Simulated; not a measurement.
Level of theory: DFT PBE, scalar-relativistic, plane waves, PAW. All cells share a 420 eV cutoff and Γ-centred k meshes spaced at most about 0.3 Å⁻¹ (about 0.25 or finer for metals, 2π included). No spin polarisation in the final relaxations.

Each of these unrelaxed guesses is relaxed in cell and atoms within its symmetry. A guess keeps its type if space group and coordination stay and the shape of the cell changes little (axis ratios within about 15 %, angles within 6°); the volume may change.

1. Ti3W2

```cif
data_structure
_symmetry_space_group_name_H-M 'P6/mmm'
_symmetry_Int_Tables_number 191
_cell_length_a 4.0162
_cell_length_b 4.0162
_cell_length_c 6.4159
_cell_angle_alpha 90.000
_cell_angle_beta 90.000
_cell_angle_gamma 120.000
_cell_volume 89.62
loop_
_atom_site_label
_atom_site_type_symbol
_atom_site_symmetry_multiplicity
_atom_site_Wyckoff_symbol
_atom_site_fract_x
_atom_site_fract_y
_atom_site_fract_z
_atom_site_occupancy
Ti1 Ti 3 g 0.50000 0.00000 0.50000 1
W1 W 2 e 0.00000 0.00000 0.17649 1
```

2. BiSb4O

```cif
data_structure
_symmetry_space_group_name_H-M 'F-43m'
_symmetry_Int_Tables_number 216
_cell_length_a 8.3904
_cell_length_b 8.3904
_cell_length_c 8.3904
_cell_angle_alpha 90.000
_cell_angle_beta 90.000
_cell_angle_gamma 90.000
_cell_volume 590.68
loop_
_atom_site_label
_atom_site_type_symbol
_atom_site_symmetry_multiplicity
_atom_site_Wyckoff_symbol
_atom_site_fract_x
_atom_site_fract_y
_atom_site_fract_z
_atom_site_occupancy
Sb1 Sb 16 e 0.37556 0.12444 0.12444 1
Bi1 Bi 4 d 0.25000 0.25000 0.75000 1
O1 O 4 a 0.00000 0.00000 0.00000 1
```

3. MgBe2SO2

```cif
data_structure
_symmetry_space_group_name_H-M 'P-4m2'
_symmetry_Int_Tables_number 115
_cell_length_a 3.8044
_cell_length_b 3.8044
_cell_length_c 5.3697
_cell_angle_alpha 90.000
_cell_angle_beta 90.000
_cell_angle_gamma 90.000
_cell_volume 77.72
loop_
_atom_site_label
_atom_site_type_symbol
_atom_site_symmetry_multiplicity
_atom_site_Wyckoff_symbol
_atom_site_fract_x
_atom_site_fract_y
_atom_site_fract_z
_atom_site_occupancy
Mg1 Mg 1 a 0.00000 0.00000 0.00000 1
Be1 Be 1 b 0.50000 0.50000 0.00000 1
Be2 Be 1 d 0.00000 0.00000 0.50000 1
S1 S 1 c 0.50000 0.50000 0.50000 1
O1 O 2 g 0.50000 0.00000 0.75815 1
```

4. Sc3B2N

```cif
data_structure
_symmetry_space_group_name_H-M 'P4mm'
_symmetry_Int_Tables_number 99
_cell_length_a 3.2105
_cell_length_b 3.2105
_cell_length_c 7.8262
_cell_angle_alpha 90.000
_cell_angle_beta 90.000
_cell_angle_gamma 90.000
_cell_volume 80.67
loop_
_atom_site_label
_atom_site_type_symbol
_atom_site_symmetry_multiplicity
_atom_site_Wyckoff_symbol
_atom_site_fract_x
_atom_site_fract_y
_atom_site_fract_z
_atom_site_occupancy
Sc1 Sc 1 a 0.00000 0.00000 0.67095 1
Sc2 Sc 1 a 0.00000 0.00000 0.32576 1
Sc3 Sc 1 b 0.50000 0.50000 0.83418 1
B1 B 1 a 0.00000 0.00000 0.00948 1
B2 B 1 b 0.50000 0.50000 0.49382 1
N1 N 1 b 0.50000 0.50000 0.16581 1
```

5. ZnCd2Te3

```cif
data_structure
_symmetry_space_group_name_H-M 'P-3m1'
_symmetry_Int_Tables_number 164
_cell_length_a 4.2803
_cell_length_b 4.2803
_cell_length_c 10.4847
_cell_angle_alpha 90.000
_cell_angle_beta 90.000
_cell_angle_gamma 120.000
_cell_volume 166.36
loop_
_atom_site_label
_atom_site_type_symbol
_atom_site_symmetry_multiplicity
_atom_site_Wyckoff_symbol
_atom_site_fract_x
_atom_site_fract_y
_atom_site_fract_z
_atom_site_occupancy
Zn1 Zn 1 a 0.00000 0.00000 0.00000 1
Cd1 Cd 2 d 0.33333 0.66667 0.66667 1
Te1 Te 1 b 0.00000 0.00000 0.50000 1
Te2 Te 2 d 0.33333 0.66667 0.16667 1
```

Question: Which keep their type?

Answer: Guesses 2 and 5 keep their type.

```csv
guess,kept,start group,end group,V start (Å³/atom),V end,"b/a and c/a, end over start",nearest neighbours start,nearest neighbours end
1,no,P6/mmm,P6/mmm,17.9,23.9,"1.00, 0.58","Ti 4, W 1","Ti 8, W 1"
2,yes,F-43m,F-43m,24.6,27.2,"1.00, 1.00","Bi 16, O 16, Sb 6","Bi 16, O 16, Sb 6"
3,no,P-4m2,P-4m2,13.0,18.2,"1.00, 2.06","Be 4/10, Mg 4, O 8, S 10","Be 4, Mg 4, O 4, S 4"
4,no,P4mm,P4mm,13.4,13.9,"1.00, 0.96","B 10, N 10, Sc 10","B 1/6, N 1, Sc 1/5"
5,yes,P-3m1,P-3m1,27.7,27.1,"1.00, 1.01","Cd 6, Te 6, Zn 6","Cd 6, Te 6, Zn 6"
```

Neighbours count within 15 % of an atom's shortest distance; end groups are read at 0.02 Å (0.05 Å in metals).

No dispersion correction is applied, so the spacing and binding between layers, chains or molecules are poorly described (MgBe2SO2 P-4m2). Spin–orbit coupling, which can matter for Bi, Sb, Te and W, is left out. A magnetic state wasn't ruled out in cells without spin, among them Ti3W2 P6/mmm, BiSb4O F-43m. Cells relaxed within their symmetry can be saddle points.

In counts of neighbours, a slash parts the counts of unlike sites.

Timing: 5 of the runs behind this (PBE cell relaxation; inputs of 5 to 6 atoms) took 14 s to 3.1 min of wall time each (median 87 s), on one thread of various Arm Neoverse and Intel Xeon processors. Launch command: `dft run input.yaml --threads 1 --pin off --max-ram 2560MiB --backend cpu --events-out ev --progress --plain --runs-dir out`. The hosts were shared, and the program was a development build.
